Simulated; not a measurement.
Input

```yaml
crystal:
  lattice:
    - [3.7385197673, 0.0, 0.0]
    - [-1.8692598837, 3.2376530911, 0.0]
    - [0.0, 0.0, 5.8133085852]
  atoms:
    - { symbol: Tl, position: [0.3333333333, 0.6666666667, 0.25] }
    - { symbol: Tl, position: [0.6666666667, 0.3333333333, 0.75] }
hamiltonian:
  xc: rpbe
  pseudopotentials:
    kind: paw
    paw:
      Tl: "pseudopotentials/Tl.paw"
basis:
  ecutwfc: 420
  fft_grid_basis: typed
kpoints:
  mp_grid: { grid: [16, 16, 9], shift: [0, 0, 0] }
magnetization:
  spin_polarized: false
scf:
  occupations: { method: fermi_dirac, width: 0.1 }
output:
  stress: true
```

Terminal output

```
Engine: dft, aarch64-unknown-linux-gnu
Pseudopotentials: kind: paw
Pseudopotential: Tl, paw, valence charge 13, recommended cutoff 420 eV (normal) 
Functional definition: RPBE
  parameter kappa = 0.804
  parameter beta = 0.06672455060314922
  exchange = rpbe_x(kappa = kappa, mu = beta*pi^2/3)
  correlation = pbe_c(beta = beta)
Crystal: 2 atoms, lattice volume = 70.364 Å³
Basis set: ecut = 420 eV, 1411 PW (Γ)
Bands: 17, of which v1, the nominal top of the filled ones, is band 13 counted from 1 (12 counted from 0)
Symmetry: 24 space group operations
Space group: P63/mmc (ITA 194), of the structure as read, at distance tolerance 4.1e-5 Å
k-points: 150 of 2304
Non-local potential: Tl, projectors of the file, l = 0: 2, l = 1: 2, l = 2: 2, l = 3: 1
PAW form: soft (Blöchl's): semilocal exchange-correlation on the pseudo side does not see the compensation charge
PAW frozen core: Tl, regenerated for the run's functional, and the local potential with it (the file was generated under x = pbe(κ = 0.804, μ = 0.2195149727645171), c = pbe(β = 0.06672455060314922))
PAW one-centre angular grid: Tl, 590 points (default); XC on 64 Gauss nodes
Initial density: superposition of atomic densities (neutral atoms: chi_scale 0, normalization atom), corrected by the library's trained network
Initial wavefunctions: pseudopotential atomic-orbital guess
Functional: x = rpbe, c = pbe(β = 0.06672455060314922)
SCF iter   1: F=—  HF=-22918.238701 eV  |F-HF|=—  |Δ(HF+E_count)|=         —  Δρ=1.92e-3  dr2=3.42e-3  ethr=1.77e-3  ⟨swp⟩=5.9  Hψ=11986  notcnv=0
SCF iter   2: F=—  HF=-22918.235710 eV  |F-HF|=—  |Δ(HF+E_count)|=   2.99e-3  Δρ=8.35e-4  dr2=7.49e-4  ethr=1.32e-5  ⟨swp⟩=2.7  Hψ=5674  notcnv=0
SCF iter   3: F=—  HF=-22918.235502 eV  |F-HF|=—  |Δ(HF+E_count)|=   2.08e-4  Δρ=2.53e-4  dr2=5.37e-5  ethr=2.88e-6  ⟨swp⟩=2.0  Hψ=4325  notcnv=0
SCF iter   4: F=—  HF=-22918.235512 eV  |F-HF|=—  |Δ(HF+E_count)|=   1.01e-5  Δρ=5.57e-5  dr2=3.25e-6  ethr=2.07e-7  ⟨swp⟩=2.9  Hψ=4563  notcnv=0
SCF iter   5: F=—  HF=-22918.235515 eV  |F-HF|=—  |Δ(HF+E_count)|=   2.80e-6  Δρ=2.52e-5  dr2=6.24e-7  ethr=1.25e-8  ⟨swp⟩=2.0  Hψ=3010  notcnv=0
SCF iter   6: F=-22918.235516 eV  HF=-22918.235516 eV  |F-HF|=3.75e-8  |Δ(HF+E_count)|=   7.58e-7  Δρ=6.93e-6  dr2=5.53e-8  ethr=3.85e-10  ⟨swp⟩=2.7  Hψ=10106  notcnv=0
SCF 1 converged in 6 iterations: F = -22918.235516 eV  dr2 = 5.53e-8
SCF converged after 6 iterations
Free energy (F): -22918.235516 eV
Harris-Foulkes:  -22918.235516 eV  (|F-HF|=3.75e-8)
Internal energy: -22918.197300 eV  (E = F + TS)
E sigma→0 (E₀):  -22918.216408 eV
Entropy (-TS):   -0.038216 eV (-19.108 meV/atom)
Fermi energy:    7.946046 eV
--- Per-component energies (eV) ---
  E_band       = -46.323525
  E_kinetic    = 664.992552
  E_local      = -1989.968612  (includes V_loc(G=0)·N_el)
  E_nonlocal   = 633.621059
  E_hartree    = 735.532751
  E_xc         = -461.298650
  E_vxc        = -282.055717  (∫ρ·V_xc dr)
  E_paw        = -20357.038996  (= ΣΔE_a)
  E_vpaw       = -543.983168  (= ΣTr[D̂ρ^β])
  E_aug_tail   = 0.000068  (compensation charges beyond the density's cutoff)
  E_ewald      = -2144.235509
  E_core_change = 0.198036  (= ΣΔE_core)
  E_smearing   = -0.038216  (= −TS)
  E_closure    = -0.000000  (closes the sum)
  Σ components = -22918.235516   (vs F -22918.235516, Δ=0.00e0)
--- Stress (GPa, compression-positive) ---
       -0.709542      -0.000000       0.000000
       -0.000000      -0.709542       0.000000
        0.000000       0.000000      -0.661373
  P = ⅓ Tr σ = -0.6935 GPa (-6.935 kbar)
```

Run time: a run of the RPBE equation of state behind this (2 atoms in its input) took 3.7 s of wall time on 4 threads (processor not recorded). The program was a development build.
